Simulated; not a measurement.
# ⁴¹K nuclear quadrupole resonance in K2TeH6SeO10

Cell: a refined structure from the COD whose atoms were relaxed with PBE, the cell held.

```cif
data_K2TeH6SeO10
_symmetry_space_group_name_H-M 'C2/c'
_symmetry_Int_Tables_number 15
_cell_length_a 11.5360
_cell_length_b 6.4270
_cell_length_c 13.8980
_cell_angle_alpha 90.000
_cell_angle_beta 105.950
_cell_angle_gamma 90.000
loop_
_atom_site_label
_atom_site_type_symbol
_atom_site_symmetry_multiplicity
_atom_site_Wyckoff_symbol
_atom_site_fract_x
_atom_site_fract_y
_atom_site_fract_z
K K 8 f 0.6501 0.6953 0.1389
Te Te 4 d 0.2500 0.2500 0.5000
H7 H 8 f 0.6604 0.8010 0.6395
H11 H 8 f 0.1064 0.0119 0.3918
H15 H 8 f 0.5922 0.0182 0.4315
Se Se 4 e 0.5000 0.7867 0.7500
O21 O 8 f 0.2320 0.2184 0.6354
O25 O 8 f 0.5968 0.6067 0.4470
O29 O 8 f 0.6683 0.0183 0.4876
O33 O 8 f 0.6191 0.6379 0.8000
O37 O 8 f 0.4650 0.9348 0.8372
```

One atom of each set is listed; the run and its k-mesh use a cell of 40 atoms with edges of 6.60, 6.60, 13.90 Å.

Level of theory: DFT, r2SCAN, plane waves and PAW, scalar-relativistic, 500 eV cutoff, Γ-centred 4×4×2 k-points, Fermi–Dirac smearing 0.02 eV.

⁴¹K: I = 3/2, Q = 73.40 mb (year-2017 value). Static lattice, zero field.

(1) At which frequencies do the ⁴¹K NQR lines lie?

(2) And for K-39 (I = 3/2, Q = 60.30 mb) on K?

## Answers

(1) For I = 3/2 there is one line, ν = (|C_Q|/2)(1 + η²/3)^½.

```
site  atoms  V_zz (10²¹ V/m²)  C_Q (MHz)     η  line frequencies (MHz)
   K      4              1.05       1.86  0.30                   0.945
```

(2) C_Q scales with Q to 1.53 MHz, with lines at 0.777 MHz.

The largest force is 0.7 eV/Å, so the atoms aren't at the calculated equilibrium and relaxing them would move these values. The entry's hydrogen positions were far off; the other atoms hardly move on relaxation.

Time and hardware: the run behind this (40 atoms in its input) took 73 s on 4 threads of Arm Neoverse V1. Command: `dft run input.yaml --threads 4 --pin off --max-ram 8192MiB --backend cpu --events-out ev --progress --plain --runs-dir out`. The host was shared, and the program was a development build.
